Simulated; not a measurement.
7 guesses for La3Si2F and where they end

Theory: DFT PBE, scalar-relativistic, plane waves, PAW. Settings: cutoff 420 eV, Γ-centred meshes spaced at most about 0.3 Å⁻¹, and about 0.25 Å⁻¹ or finer for metals (2π included), Gaussian smearing. No spin polarisation in the final relaxations.

Each guess was relaxed in cell and atoms at zero pressure, within the symmetry of its start. These are static total energies at zero pressure. Coordination counts La or Si atoms around F (for each partner element, those within 1.25 times its shortest distance or 1.15 times the sum of covalent radii, where it is the nearest in units of that sum or under 1.3; the shortest distance is added where it exceeds 1.18 times the sum of covalent radii).

```csv
guess,made from,start group,V start (Å³/atom),end group,V end (Å³/atom),coordination at the end,gap on mesh (eV),E over the lowest end (meV/atom)
1,Eu2H3Br type,P-3m1,19.3,P-3m1,26.4,F 6,0,0
2,Li2CeO3 type,Cmmm,21.0,Cmmm,29.1,F 6,0,301
3,Ba2H3Br type,P-3m1,22.1,P-3m1,24.5,F 8,0,179
4,SmAl3Pd2 type,P6/mmm,23.1,P6/mmm,35.9,F 12 from 4.4 Å,0,691
5,random cell,P4/mmm,21.9,P4/mmm,41.7,F 4,0,1267
6,random cell,I4/mmm,21.8,I4/mmm,28.7,F 6,0,1347
7,random cell,P4/mmm,23.5,?,?,?,?,?
```

Guess 7 as it starts:

```cif
data_structure
_symmetry_space_group_name_H-M 'P4/mmm'
_symmetry_Int_Tables_number 123
_cell_length_a 5.3865
_cell_length_b 5.3865
_cell_length_c 4.8551
_cell_angle_alpha 90.000
_cell_angle_beta 90.000
_cell_angle_gamma 90.000
_cell_volume 140.87
loop_
_atom_site_label
_atom_site_type_symbol
_atom_site_symmetry_multiplicity
_atom_site_Wyckoff_symbol
_atom_site_fract_x
_atom_site_fract_y
_atom_site_fract_z
_atom_site_occupancy
La1 La 2 e 0.00000 0.50000 0.50000 1
La2 La 1 d 0.50000 0.50000 0.50000 1
Si1 Si 2 g 0.00000 0.00000 0.23841 1
F1 F 1 c 0.50000 0.50000 0.00000 1
```

Q: Predict the end of this guess and its energy over the lowest end.

A: It ends in space group P4/mmm (No. 123), with a = 6.160 Å, c = 4.781 Å, 30.2 Å³/atom and no gap. It lies 0.89 eV/atom over the lowest end, above guess 4 and below guess 5. Counting La or Si atoms around F, this end has F 2 and the lowest (guess 1) has F 6. This end holds Si–Si chains (shortest 2.39 Å); in the lowest (guess 1) the shortest Si–Si distance is 4.34 Å.

```
La Si F
1.0
     6.16013    0.00000    0.00000
     0.00000    6.16013    0.00000
     0.00000    0.00000    4.78081
La Si F
3 2 1
Direct
  0.00000 0.50000 0.50000
  0.50000 0.00000 0.50000
  0.50000 0.50000 0.50000
  0.00000 0.00000 0.25004
  0.00000 0.00000 0.74996
  0.50000 0.50000 0.00000
```

The zero of energy is the elements' standard structures at the same level (F₂ as a molecule); no fitted shifts are applied.

Q: Is the lowest end bound against the elements?

A: Yes: its formation energy is −1.24 eV/atom. Whether it is stable depends on the other phases of the system, which aren't compared here.

The zero gap of P6/mmm may come from the functional, which often closes small gaps, or the cell may be a true semimetal. Cells relaxed within their symmetry can be saddle points. A lower structure may well exist outside this small set. Some structure types and database cells were kept out of the candidates from the start, so a known form may be missing.

Cost: 7 of the runs behind this (PBE cell relaxation; inputs of 6 atoms) took 76 s to 18 min of wall time each (median 7.8 min), on one thread of AMD EPYC (Zen 3) or Arm Neoverse V2. Launch command of the longest: `dft run input.yaml --threads 1 --pin off --max-ram 2560MiB --backend cpu --events-out ev --progress --plain --runs-dir out`. The hosts were shared with other jobs. The program was a development build.
